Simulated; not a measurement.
**Lattice vibrations of SiB₃ at Γ**

These are results of DFT PBE, scalar-relativistic, plane waves, PAW, not measurements. Plane waves to 420 eV; Γ-centred k mesh 6×6×6; Gaussian smearing of 0.10 eV. No spin polarisation. Phonons by linear response, acoustic sum rule imposed.

The cell, relaxed at this level:
```
Si B
1.0
     3.13333    1.80903    4.35156
    -3.13333    1.80903    4.35156
     0.00000   -3.61805    4.35156
Si B
4 12
Direct
  0.41252 0.41252 0.41252
  0.58748 0.58748 0.58748
  0.19852 0.19852 0.19852
  0.80148 0.80148 0.80148
  0.05102 0.05102 0.60393
  0.05102 0.60393 0.05102
  0.60393 0.05102 0.05102
  0.19059 0.72972 0.19059
  0.19059 0.19059 0.72972
  0.72972 0.19059 0.19059
  0.94898 0.39607 0.94898
  0.94898 0.94898 0.39607
  0.39607 0.94898 0.94898
  0.27028 0.80941 0.80941
  0.80941 0.27028 0.80941
  0.80941 0.80941 0.27028
```

The structure comes from a proposed guess, relaxed at this level; another structure or a mixture of phases may lie lower. In a metal, frequencies depend on the k mesh and the smearing, soft modes most.

**Question.** Is this structure stable against zone-centre distortions?

**Answer.** Yes, at Γ: no optical mode is imaginary. Strains and other wave vectors aren't tested by this run.

**Question.** List the optical modes at Γ (i marks imaginary ones).

**Answer.**
```
frequency (THz)  degeneracy
           5.53           1
           5.74           2
           7.15           2
           8.03           1
           9.27           1
           9.57           2
           9.79           1
          10.71           1
          11.38           2
          11.56           2
          14.69           1
          14.74           2
          15.24           2
          15.35           1
          15.87           2
          16.56           2
          16.90           1
          18.36           2
          18.42           1
          19.45           1
          19.75           1
          20.00           2
          21.36           2
          21.86           1
          22.00           1
          22.44           2
          22.49           2
          23.38           1
          24.44           2
          26.11           1
```

Time and hardware: the PBE phonon run behind this took 88 s of wall time on 3 threads of AMD EPYC 9R45 (Zen 5), with a peak memory of 2.5 GiB. Launch command: `dft run input.yaml --threads 3 --pin off --max-ram 7680MiB --backend cpu --events-out ev --progress --plain --runs-dir out`. The host was shared with other jobs. The program was a development build.
